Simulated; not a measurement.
## SrZn₃: from a trial structure to a relaxed crystal

All numbers below come from an electronic-structure code, DFT PBE, scalar-relativistic, plane waves, PAW.

SrZn₃ was placed on the Na3As structure type (P6_3/mmc, No. 194), with Sr in place of As, Zn in place of Na, at a guessed volume.

The final relaxation ran on this input, with the default PAW datasets:

```yaml
crystal:
  lattice:
    - [5.2734477939, 0.0, 0.0]
    - [-2.636723897, 4.5669397551, 0.0]
    - [0.0, 0.0, 8.8587275389]
  atoms:
    - { symbol: Sr, position: [0.3333333333, 0.6666666667, 0.25] }
    - { symbol: Sr, position: [0.6666666667, 0.3333333333, 0.75] }
    - { symbol: Zn, position: [0.0, 0.0, 0.25] }
    - { symbol: Zn, position: [0.0, 0.0, 0.75] }
    - { symbol: Zn, position: [0.3333333333, 0.6666666667, 0.6072945271] }
    - { symbol: Zn, position: [0.6666666667, 0.3333333333, 0.1072945271] }
    - { symbol: Zn, position: [0.3333333333, 0.6666666667, 0.8927054729] }
    - { symbol: Zn, position: [0.6666666667, 0.3333333333, 0.3927054729] }
basis:
  ecutwfc: 420
kpoints:
  mp_grid: { grid: [12, 12, 4] }
hamiltonian:
  xc: pbe
scf:
  occupations: { method: gaussian, width: 0.1 }
output:
  forces: true
  stress: true
  eigenvalues: true
relax:
  adjacent_minimum: "off"
  f_tol: 0.01
  max_steps: 80
  cell: { stress_tol: 0.05 }
```

Launched as:

```bash
dft run input.yaml --threads 1 --pin off --max-ram 2560MiB --backend cpu --events-out ev --progress --plain --runs-dir out
```

Time: 120 s on 1 thread of Intel(R) Xeon(R) 6975P-C (Granite Rapids) (shared host), peak memory 0.81 GiB.

The program printed at the end:

```
SCF converged after 7 iterations
Free energy (F): -27001.329872 eV
Harris-Foulkes:  -27001.329872 eV  (|F-HF|=1.09e-11)
Internal energy: -27001.308822 eV  (E = F + TS)
E sigma→0 (E₀):  -27001.319347 eV
Entropy (-TS):   -0.021050 eV (-2.631 meV/atom)
Fermi energy:    6.525675 eV
--- Per-component energies (eV) ---
  E_band       = -212.117521
  E_kinetic    = 1270.301223
  E_local      = -12797.638453  (includes V_loc(G=0)·N_el)
  E_nonlocal   = 4069.718350
  E_hartree    = 5154.418742
  E_xc         = -1165.612228
  E_vxc        = -628.985050  (∫ρ·V_xc dr)
  E_paw        = -16339.302164  (= ΣΔE_a)
  E_vpaw       = -2434.348987  (= ΣTr[D̂ρ^β])
  E_aug_tail   = -0.002191  (compensation charges beyond the density's cutoff)
  E_ewald      = -7193.192102
  E_smearing   = -0.021050  (= −TS)
  E_closure    = 0.000000  (closes the sum)
  Σ components = -27001.329872   (vs F -27001.329872, Δ=0.00e0)
--- Forces (eV/Å), atoms counted from 1 ---
  atom   1  Sr     0.00000000     0.00000000     0.00000000
  atom   2  Sr     0.00000000     0.00000000     0.00000000
  atom   3  Zn     0.00000000     0.00000000     0.00000000
  atom   4  Zn     0.00000000     0.00000000     0.00000000
  atom   5  Zn     0.00000000     0.00000000    -0.00930711
  atom   6  Zn     0.00000000     0.00000000    -0.00930711
  atom   7  Zn     0.00000000     0.00000000     0.00930711
  atom   8  Zn     0.00000000     0.00000000     0.00930711
  max |Σ_I F_I| component: 1.02e-16 eV/Å
--- Stress (GPa, compression-positive) ---
        0.020367       0.000000       0.000000
        0.000000       0.020367       0.000000
        0.000000       0.000000       0.012336
  P = ⅓ Tr σ = 0.0177 GPa (0.177 kbar)
--- Relaxed structure (3 steps of the walk, 3 accepted, 1 SCFs on fresh bases) ---
  F+E_penalty+E_count = -27001.32987198 eV   max|allowed force component| = 9.307e-3 eV/Å   (the final SCF, on the basis selected at the relaxed cell)
  cell:  # Å, volume = 211.5936 Å³
    - [5.266084, 0.000000, 0.000000]
    - [-2.633042, 4.560562, 0.000000]
    - [0.000000, 0.000000, 8.810415]
  atoms:
    - { symbol: Sr, position: [0.333333, 0.666667, 0.250000] }
    - { symbol: Sr, position: [0.666667, 0.333333, 0.750000] }
    - { symbol: Zn, position: [0.000000, 0.000000, 0.250000] }
    - { symbol: Zn, position: [0.000000, 0.000000, 0.750000] }
    - { symbol: Zn, position: [0.333333, 0.666667, 0.607762] }
    - { symbol: Zn, position: [0.666667, 0.333333, 0.107762] }
    - { symbol: Zn, position: [0.333333, 0.666667, 0.892238] }
    - { symbol: Zn, position: [0.666667, 0.333333, 0.392238] }
```

Total energies depend on the potentials used, so only differences within one code and one set of settings carry meaning.

The result has space group P6_3/mmc (No. 194). Around Sr lie 11 Zn at 3.04–3.29 Å; Zn on Wyckoff site b (2 atoms of the primitive cell) has 3 Sr at 3.04 Å and 6 Zn at 3.29 Å; around Zn on Wyckoff site f (4 atoms of the primitive cell) lie 1 Zn at 2.51 Å.

Against the elements it lies at 0.16 eV/atom. Energies over the elements count from the elements' standard structures at the same level, with no empirical corrections.

The k mesh leaves about 4 meV/atom of noise in metals.

Symmetry constrained the relaxation, so the result can be a saddle point.